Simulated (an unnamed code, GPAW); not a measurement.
## A script for Al2GaAs3 (GLLB-SC)

These are simulated results from GPAW 26.7.0, not measurements. The cell was built from a prototype and was relaxed with r2SCAN in plane waves (unnamed code). It may be hypothetical. All runs are without spin polarisation.

Space group I-4m2 (No. 119), tetragonal; conventional cell a = 4.014 Å, c = 17.012 Å, 22.84 Å³ an atom. Around Al lie 4 As at 2.45–2.46 Å; around As lie 4 Al at 2.46 Å; around As lie 2 Al at 2.45 Å and 2 Ga at 2.46 Å; around Ga lie 4 As at 2.46 Å.

GLLB-SC is a model potential. Its fundamental gap is the Kohn-Sham gap plus a derivative discontinuity, which the script evaluates at the band edges among the listed k points. Its total energy isn't variational and serves nothing here.

Input script:

```python
import json
from ase import Atoms
from gpaw import GPAW, PW, FermiDirac

atoms = Atoms(['Al', 'As', 'Al', 'As', 'Ga', 'As'],
              cell=[[-2.00711582, 2.00711582, 8.50616559], [2.00711582, -2.00711582, 8.50616559], [2.00711582, 2.00711582, -8.50616559]],
              scaled_positions=[[0.833441024, 0.833441024, 0.0], [0.25, 0.75, 0.5], [0.166558976, 0.166558976, 0.0], [0.583471244, 0.083471244, 0.5], [0.5, 0.5, 0.0], [0.916528756, 0.416528756, 0.5]],
              pbc=True)
calc = GPAW(mode=PW(400), xc='GLLBSC', kpts={'size': (6, 6, 6), 'gamma': True},
            occupations=FermiDirac(0.02), maxiter=100, legacy_gpaw=True, txt='gpaw.txt')
atoms.calc = calc
res = {'energy': atoms.get_potential_energy(force_consistent=True)}
res['electrons'] = calc.get_number_of_electrons()
res['k'] = calc.get_ibz_k_points().tolist()
res['levels'] = [calc.get_eigenvalues(kpt=i).tolist() for i in range(len(res['k']))]
points = [[0.0, 0.0, 0.0], [0.0, 0.0, 0.5], [0.25, 0.25, 0.25], [0.0, 0.5, 0.0], [0.5, 0.5, -0.5], [0.263919, 0.736081, -0.263919], [-0.263919, 0.263919, 0.263919], [-0.027839, 0.027839, 0.5], [0.5, 0.5, -0.027839]]
bands = calc.fixed_density(kpts=points, symmetry='off', nbands=round(res['electrons']) // 2 + 6, convergence={'bands': -2}, txt='bands.txt')
res['points'] = [bands.get_eigenvalues(kpt=i).tolist() for i in range(len(points))]
homo, lumo = bands.get_homo_lumo()
potential = calc.hamiltonian.xc.response.calculate_discontinuity_potential(homo, lumo)
res['discontinuity'] = bands.hamiltonian.xc.response.calculate_discontinuity(potential)
json.dump(res, open('results.json', 'w'))
print('free energy (eV):', round(res['energy'], 5))
```

Command: `python run.py`.

The log gpaw.txt, trimmed of paths, versions and times, then the last line on the terminal. An iter line gives the energy in eV and the logarithms of the changes of orbitals (plane waves alone) and density (c: converged):

```
___ ___ ___ _ _ _
 |   |   |_  | | | |

 | | | | | . | | | |

 |__ |  _|___|_____|  26.7.0
 |___|_|

Input parameters:
  kpts: {gamma: True,
         size: (6, 6, 6)}
  maxiter: 100
  mode: {ecut: 400.0,
         name: pw}
  occupations: {fixmagmom: False,
                name: fermi-dirac,
                width: 0.02}
  xc: GLLBSC

System changes: positions, numbers, cell, pbc, initial_charges, initial_magmoms

Initialize ...

species:
  Al:
    name:    Aluminium
    Z:       13.0
    valence: 3
    core:    10
    charge:  0.0  # [|e|]
    compensation charges:
      type: gauss
      rc: 0.34  # [Å]
      lmax: 2
    cutoffs:
      filter: 1.91  # [Å]
      core: 2.36  # [Å]
    projectors
    | kind |    occ | energy [eV] | rcut [Å] |

    |------|--------|-------------|----------|

    |   3s |  2.000 |      -7.950 |    1.085 |

    |   3p |  1.000 |      -3.225 |    1.085 |

    |    s |        |      19.261 |    1.085 |

    |    p |        |      23.986 |    1.085 |

    |    d |        |       0.000 |    1.085 |

    Using partial waves for Al as LCAO basis

  As:
    name:    Arsenic
    Z:       33.0
    valence: 5
    core:    28
    charge:  0.0  # [|e|]
    compensation charges:
      type: gauss
      rc: 0.33  # [Å]
      lmax: 2
    cutoffs:
      filter: 1.87  # [Å]
      core: 2.96  # [Å]
    projectors
    | kind |    occ | energy [eV] | rcut [Å] |

    |------|--------|-------------|----------|

    |   4s |  2.000 |     -16.478 |    1.058 |

    |   4p |  3.000 |      -7.456 |    1.058 |

    |    s |        |      10.734 |    1.058 |

    |    p |        |      19.755 |    1.058 |

    |    d |        |       0.000 |    1.058 |

    Using partial waves for As as LCAO basis

  Ga:
    name:    Gallium
    Z:       31.0
    valence: 3
    core:    28
    charge:  0.0  # [|e|]
    compensation charges:
      type: gauss
      rc: 0.37  # [Å]
      lmax: 2
    cutoffs:
      filter: 2.06  # [Å]
      core: 4.02  # [Å]
    projectors
    | kind |    occ | energy [eV] | rcut [Å] |

    |------|--------|-------------|----------|

    |   4s |  2.000 |      -9.380 |    1.164 |

    |   4p |  1.000 |      -3.146 |    1.164 |

    |    s |        |      17.831 |    1.164 |

    |    p |        |      24.065 |    1.164 |

    |    d |        |       0.000 |    1.164 |

    Using partial waves for Ga as LCAO basis

Reference energy: -250399.435943  # eV

Spin-paired calculation

Convergence criteria:
 Maximum [total energy] change in last 3 cyles: 0.0005 eV / valence electron
 Maximum integral of absolute [dens]ity change: 0.0001 electrons / valence electron
 Maximum integral of absolute [eigenst]ate change: 4e-08 eV^2 / valence electron
 Maximum number of scf [iter]ations: 100
 (Square brackets indicate name in SCF output, whereas a 'c' in
 the SCF output indicates the quantity has converged.)

Symmetries present (total): 8

  ( 1  1  1)  ( 1  0  0)  ( 0  1  0)  ( 0  0  1)  ( 0  0 -1)  ( 0 -1  0)
  ( 0  0 -1)  ( 0  1  0)  ( 1  0  0)  (-1 -1 -1)  ( 1  1  1)  (-1  0  0)
  ( 0 -1  0)  ( 0  0  1)  (-1 -1 -1)  ( 0  1  0)  (-1  0  0)  ( 0  0 -1)

  (-1  0  0)  (-1 -1 -1)
  ( 0 -1  0)  ( 0  0  1)
  ( 1  1  1)  ( 1  0  0)

216 k-points: 6 x 6 x 6 Monkhorst-Pack grid + [1/12,1/12,1/12]
30 k-points in the irreducible part of the Brillouin zone
       k-points in crystal coordinates                weights
   0:     0.00000000    0.00000000    0.00000000          1/216
   1:     0.16666667   -0.16666667    0.00000000          4/216
   2:     0.16666667   -0.16666667    0.16666667          4/216
   3:     0.16666667    0.00000000    0.00000000          8/216
   4:     0.16666667    0.16666667   -0.16666667          2/216
   5:     0.33333333   -0.33333333    0.00000000          4/216
   6:     0.33333333   -0.33333333    0.16666667          8/216
   7:     0.33333333   -0.33333333    0.33333333          4/216
   8:     0.33333333   -0.16666667    0.00000000         16/216
   9:     0.33333333   -0.16666667    0.16666667          8/216
          ...
  29:     0.50000000    0.50000000    0.50000000          1/216

Wave functions: Plane wave expansion
  Cutoff energy: 400.000 eV
  Number of coefficients (min, max): 2461, 2527
  Pulay-stress correction: 0.000000 eV/Ang^3 (de/decut=0.000000)
  Using FFTW library
  ScaLapack parameters: grid=1x1, blocksize=None
  Wavefunction extrapolation:
    Improved wavefunction reuse through dual PAW basis

Occupation numbers: Fermi-Dirac:
  width: 0.0200  # eV

Eigensolver
   Davidson(niter=2)

Densities:
  Coarse grid: 42*42*42 grid
  Fine grid: 84*84*84 grid
  Total Charge: 0.000000

Density mixing:
  Method: separate
  Backend: msr1
  Linear mixing parameter: 0.05
  old densities: 10
  Width of damping distribution: 1.1
  Damping of long wavelength oscillations: 20

Hamiltonian:
  XC and Coulomb potentials evaluated on a 84*84*84 grid
  Using the GLLBSC Exchange-Correlation functional
  External potential:
    NoExternalPotential

XC parameters: GLLBSC functional being used consists of
  -----------------------------------------------------------------------
  | Weight | Module     | Description                                   |

  -----------------------------------------------------------------------
  |  1.000 | SCREENING  | GGA_X_PBE_SOL with 2 nearest neighbor stencil |

  |  1.000 | RESPONSE   | eps=0.0500 eV                                 |

  |  1.000 | XC         | GGA_C_PBE_SOL with 2 nearest neighbor stencil |

  -----------------------------------------------------------------------

Total number of cores used: 1

Number of atoms: 6
Number of atomic orbitals: 24
Number of bands in calculation: 19
Number of valence electrons: 24
Bands to converge: occupied

... initialized

Initializing position-dependent things.

Density initialized from atomic densities
Creating initial wave functions:
  19 bands from LCAO basis set
Positions:
   0 Al    -0.000000    0.000000   14.178775    ( 0.0000,  0.0000,  0.0000)
   1 As     2.007116    0.000000    4.253083    ( 0.0000,  0.0000,  0.0000)
   2 Al     0.000000   -0.000000    2.833556    ( 0.0000,  0.0000,  0.0000)
   3 As    -0.000000    2.007116    1.420040    ( 0.0000,  0.0000,  0.0000)
   4 Ga     0.000000    0.000000    8.506166    ( 0.0000,  0.0000,  0.0000)
   5 As     0.000000    2.007116    7.086125    ( 0.0000,  0.0000,  0.0000)

Unit cell:
           periodic     x           y           z      points  spacing
  1. axis:    yes   -2.007116    2.007116    8.506166    42     0.0930
  2. axis:    yes    2.007116   -2.007116    8.506166    42     0.0930
  3. axis:    yes    2.007116    2.007116   -8.506166    42     0.0676

  Lengths:   8.967267   8.967267   8.967267
  Angles:  154.132187 154.132187  36.907502

Effective grid spacing dv^(1/3) = 0.1228

iter:   1   -28.749963
iter:   2   -30.053518   -1.38  -0.76
iter:   3   -31.593818   -0.60  -0.73
iter:   4   -28.914786   -1.22  -0.61
iter:   5   -28.832105   -2.04  -0.93
iter:   6   -28.884769   -1.62  -1.01
iter:   7   -28.748940   -2.63  -1.77
iter:   8   -28.703975   -3.46  -1.60
iter:   9   -28.721208   -3.07  -1.67
iter:  10   -28.738363   -4.07  -2.67
iter:  11   -28.724241   -4.79  -2.80
iter:  12   -28.723476   -5.39  -2.79
iter:  13   -28.724405c  -6.56  -3.95
iter:  14   -28.723810c  -7.14  -3.88
iter:  15   -28.723532c  -7.90c -4.20c

Converged after 15 iterations.

Energy contributions relative to reference atoms: (reference = -250399.435943)

Kinetic:       +118.197990
Potential:     -105.991089
External:        +0.000000
XC:             -41.432422
Entropy (-ST):   -0.000000
Local:           +0.501990
SIC:             +0.000000
--------------------------
Free energy:    -28.723532
Extrapolated:   -28.723532

GLLBSC response reference energy: 3.69444 eV (from HOMO)

Showing only first 2 kpts
 Kpt  Band  Eigenvalues  Occupancy
  0    10      3.69463    2.00000
  0    11      3.69463    2.00000
  0    12      5.28001    0.00000
  0    13      5.92407    0.00000

  1    10      2.88164    2.00000
  1    11      2.88794    2.00000
  1    12      6.84454    0.00000
  1    13      7.25635    0.00000

Fermi level: 4.91445

Gap: 1.585 eV
Transition (v -> c):
  (s=0, k=0, n=11, [0.00, 0.00, 0.00]) -> (s=0, k=0, n=12, [0.00, 0.00, 0.00])
No difference between direct/indirect transitions

free energy (eV): -28.72353
```

The gap in the log is over the mesh alone; results.json adds the listed points. GLLB-SC gives a gap of 2.20 eV (1.585 eV Kohn-Sham over the listed points plus 0.617 eV discontinuity). On the same cell, plane-wave PBE (unnamed code, 10×10×10 k points and the special points) gives a gap of 1.30 eV and r2SCAN a gap of 1.75 eV; on shared hosts these took about 67 and 130 core-seconds on the 6-atom cell. Semilocal gaps usually lie below measured ones.

Spin-orbit coupling is left out.
